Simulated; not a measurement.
## Relaxing B2P3

Level of theory: DFT PBE, scalar-relativistic, plane waves, PAW.

B2P3 was placed on the sites of a reported Th3Ga2 cell (P4/mbm, No. 127), with B in place of Ga, P in place of Th, at a guessed volume.

The final relaxation ran on this input, with the default PAW datasets:

```yaml
crystal:
  lattice:
    - [6.4416122442, 0.0, 0.0]
    - [0.0, 6.4416122442, 0.0]
    - [0.0, 0.0, 3.1380513228]
  atoms:
    - { symbol: B, position: [0.4082287431, 0.9082287431, 0.0] }
    - { symbol: B, position: [0.0917712569, 0.4082287431, 0.0] }
    - { symbol: B, position: [0.5917712569, 0.0917712569, 0.0] }
    - { symbol: B, position: [0.9082287431, 0.5917712569, 0.0] }
    - { symbol: P, position: [0.0, 0.0, 0.0] }
    - { symbol: P, position: [0.5, 0.5, 0.0] }
    - { symbol: P, position: [0.2872289346, 0.7872289346, 0.5] }
    - { symbol: P, position: [0.2127710654, 0.2872289346, 0.5] }
    - { symbol: P, position: [0.7127710654, 0.2127710654, 0.5] }
    - { symbol: P, position: [0.7872289346, 0.7127710654, 0.5] }
basis:
  ecutwfc: 420
kpoints:
  mp_grid: { grid: [6, 6, 12] }
hamiltonian:
  xc: pbe
scf:
  occupations: { method: gaussian, width: 0.1 }
output:
  forces: true
  stress: true
  eigenvalues: true
relax:
  adjacent_minimum: "off"
  f_tol: 0.01
  max_steps: 80
  cell: { stress_tol: 0.05 }
```

Launched as:

```bash
dft run input.yaml --threads 1 --pin off --max-ram 2560MiB --backend cpu --events-out ev --progress --plain --runs-dir out
```

Time: 84 s on 1 thread of Arm Neoverse V2 (shared host), peak memory 0.51 GiB.

The program printed at the end:

```
SCF converged after 4 iterations
Free energy (F): -5151.439645 eV
Harris-Foulkes:  -5151.439645 eV  (|F-HF|=1.91e-11)
Internal energy: -5151.417214 eV  (E = F + TS)
E sigma→0 (E₀):  -5151.428430 eV
Entropy (-TS):   -0.022432 eV (-2.243 meV/atom)
Fermi energy:    8.547659 eV
--- Per-component energies (eV) ---
  E_band       = 113.543400
  E_kinetic    = 601.639718
  E_local      = -310.693141  (includes V_loc(G=0)·N_el)
  E_nonlocal   = 252.694601
  E_hartree    = 67.911349
  E_xc         = -491.896421
  E_vxc        = -510.254096  (∫ρ·V_xc dr)
  E_paw        = -3730.012641  (= ΣΔE_a)
  E_vpaw       = -55.666364  (= ΣTr[D̂ρ^β])
  E_aug_tail   = 0.000009  (compensation charges beyond the density's cutoff)
  E_ewald      = -1541.060689
  E_smearing   = -0.022432  (= −TS)
  E_closure    = 0.000000  (closes the sum)
  Σ components = -5151.439645   (vs F -5151.439645, Δ=0.00e0)
--- Forces (eV/Å), atoms counted from 1 ---
  atom   1  B     -0.00113803    -0.00113803     0.00000000
  atom   2  B      0.00113803    -0.00113803     0.00000000
  atom   3  B      0.00113803     0.00113803     0.00000000
  atom   4  B     -0.00113803     0.00113803     0.00000000
  atom   5  P      0.00000000     0.00000000     0.00000000
  atom   6  P      0.00000000     0.00000000     0.00000000
  atom   7  P     -0.00076014    -0.00076014     0.00000000
  atom   8  P      0.00076014    -0.00076014     0.00000000
  atom   9  P      0.00076014     0.00076014     0.00000000
  atom  10  P     -0.00076014     0.00076014     0.00000000
  max |Σ_I F_I| component: 3.47e-18 eV/Å
--- Stress (GPa, compression-positive) ---
        0.021427       0.000000       0.000000
        0.000000       0.021427       0.000000
        0.000000       0.000000       0.004450
  P = ⅓ Tr σ = 0.0158 GPa (0.158 kbar)
--- Relaxed structure (5 steps of the walk, 5 accepted, 1 SCFs on fresh bases) ---
  F+E_penalty+E_count = -5151.43964540 eV   max|allowed force component| = 1.138e-3 eV/Å   (the final SCF, on the basis selected at the relaxed cell)
  cell:  # Å, volume = 131.4393 Å³
    - [6.499531, 0.000000, 0.0]
    - [0.000000, 6.499531, 0.0]
    - [0.0, 0.0, 3.111440]
  atoms:
    - { symbol: B, position: [0.409054, 0.909054, 0.0] }
    - { symbol: B, position: [0.090946, 0.409054, 0.0] }
    - { symbol: B, position: [0.590946, 0.090946, 0.0] }
    - { symbol: B, position: [0.909054, 0.590946, 0.0] }
    - { symbol: P, position: [0.000000, 0.000000, 0.0] }
    - { symbol: P, position: [0.500000, 0.500000, 0.0] }
    - { symbol: P, position: [0.287678, 0.787678, 0.5] }
    - { symbol: P, position: [0.212322, 0.287678, 0.5] }
    - { symbol: P, position: [0.712322, 0.212322, 0.5] }
    - { symbol: P, position: [0.787678, 0.712322, 0.5] }
```

Absolute energies hang on the potentials; compare differences alone.

The result has space group P4/mbm (No. 127). B is coordinated by 1 B at 1.67 Å and 2 P at 1.91 Å; P on Wyckoff site a (2 atoms of the primitive cell) has 4 B at 2.72 Å, 8 P at 2.80 Å and 2 P at 3.11 Å; around P on Wyckoff site h (4 atoms of the primitive cell) lie 2 B at 1.91 Å.

Against the elements it lies at 0.63 eV/atom. Formation energies are uncorrected and refer to the elements' standard structures at the same level.

The k mesh leaves about 4 meV/atom of noise in metals.

A structure relaxed within its symmetry needn't be a true minimum.